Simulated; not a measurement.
**H vacancy in LuH2, calculated**

All numbers are calculated (PBEsol, no spin polarisation, no spin-orbit coupling; PAW set soft_2, 420 eV, k-mesh 4×4×4), not measured.

The relaxed host crystal (no gap at this level of theory):

```
Lu H
1.0
     0.00000    2.47910    2.47910
     2.47910    0.00000    2.47910
     2.47910    2.47910    0.00000
Lu H
1 2
Direct
  0.00000 0.00000 0.00000
  0.25000 0.25000 0.25000
  0.75000 0.75000 0.75000
```

Supercell of 24 atoms, rows of the matrix [[0,-2,2],[0,0,2],[-2,0,2]] times the cell vectors; H vacancy at (0.250, 0.250, 0.250) in fractions of the cell above. Atoms are relaxed at the host's cell.

Distances from the empty H site (Å), by shell of the perfect crystal:

```csv
shell,perfect crystal,"relaxed, charge 0"
4 Lu,2.15,2.14
6 H,2.48,2.51
```

```tsv
charge	gap of the cell on the mesh (eV)
0	0.00
```

Formation energy of the neutral defect: 1.38 eV, taking atoms from and to the elements' standard states (no corrections for gases), so it belongs to those chemical potentials alone.

Relaxed cell at charge 0:

```
LuH2 V_H charge 0
1.0
     0.0000    4.9582   -4.9582
     4.9582    4.9582    0.0000
     4.9582    0.0000   -4.9582
Lu H
8 15
Direct
  0.0003 0.0003 0.4991
  0.0013 0.4996 0.4996
  0.4996 0.0013 0.4996
  0.4996 0.4996 0.4996
  0.0003 0.0003 0.0003
  0.0003 0.4991 0.0003
  0.4991 0.0003 0.0003
  0.4996 0.4996 0.0013
  0.3755 0.8745 0.3755
  0.8745 0.3755 0.3755
  0.8745 0.8745 0.3755
  0.3755 0.3755 0.8745
  0.3755 0.8745 0.8745
  0.8745 0.3755 0.8745
  0.8750 0.8750 0.8750
  0.1250 0.1250 0.1250
  0.1221 0.6279 0.1221
  0.6279 0.1221 0.1221
  0.6279 0.6279 0.1221
  0.1221 0.1221 0.6279
  0.1221 0.6279 0.6279
  0.6279 0.1221 0.6279
  0.6250 0.6250 0.6250
```

Caveats: small supercell, so energies and levels can be off by tenths of an eV; the atoms kept the symmetry of the start, so a distorted state could lie lower.

Wall time of the runs, where recorded: PBEsol cell relaxation (3 atoms), 2.4 s; PBEsol single point (24 atoms), 3.2 s; PBEsol relaxation (23 atoms), 16 s. They ran on 8 threads of Arm Neoverse V2. Launch command: `dft run input.yaml --threads 8 --pin off --max-ram 14336MiB --backend cpu --events-out ev --progress --plain --runs-dir out`. Each time covers all that its run computed. The machines were shared, so the times are rough. The program was a development build.
